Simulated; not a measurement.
# Na3Sb: reading a single point

```
Sb Na
1.0
     5.10210    0.21375   -0.04572
    -2.36593    4.52334   -0.06320
    -0.08107   -0.17623    8.99337
Sb Na
2 6
Direct
  0.26192 0.59479 0.23708
  0.72844 0.32527 0.79142
  0.02261 0.03027 0.24174
  0.02707 0.01452 0.73832
  0.28248 0.67856 0.61634
  0.74779 0.38822 0.09772
  0.38480 0.63938 0.90566
  0.67685 0.31372 0.42039
```

Method: PBE, no spin polarisation; PAW, plane waves to 420 eV, 4×4×2 (shifted by 0.5, 0, 0.5 steps) mesh, fermi-dirac occupations (width 0.1 eV), atoms fixed.

Formation energy: -0.21 eV an atom against the elements' usual phases (free molecules for gases, crystals otherwise, with no correction for O₂ or N₂), so it is bound against them; other compounds may still compete. Relaxing would lower it.
Electronic structure: The gap on the k mesh is 1.44 eV; the mesh may miss the band edges, so the true gap of this level can be smaller.
Charges: Bader charges in e: Na +0.72, Sb -2.16. In the mean Na gives up most and Sb takes most.
Contacts: Sb–Na at 2.61 Å: least valence density 0.20 e/Å³ and ELF 0.09 there, a closed-shell (ionic or weak) contact. Na–Na at 2.67 Å: least valence density 0.04 e/Å³ and ELF 0.02 there, a closed-shell (ionic or weak) contact. Both are smooth PAW fields, read partly inside the augmentation spheres.

Origin: a strained cell with displaced atoms, so it need not be a known compound. Caveats: an odd or shifted mesh can miss the band edges, so this level's true gap may be smaller; no spin-orbit coupling, which can shift this gap by tenths of an eV; atoms or cell far from equilibrium.

Timing: the run behind this (8 atoms in its input) took 37 s (wall time) on 2 threads (processor not recorded). The program was a development build.
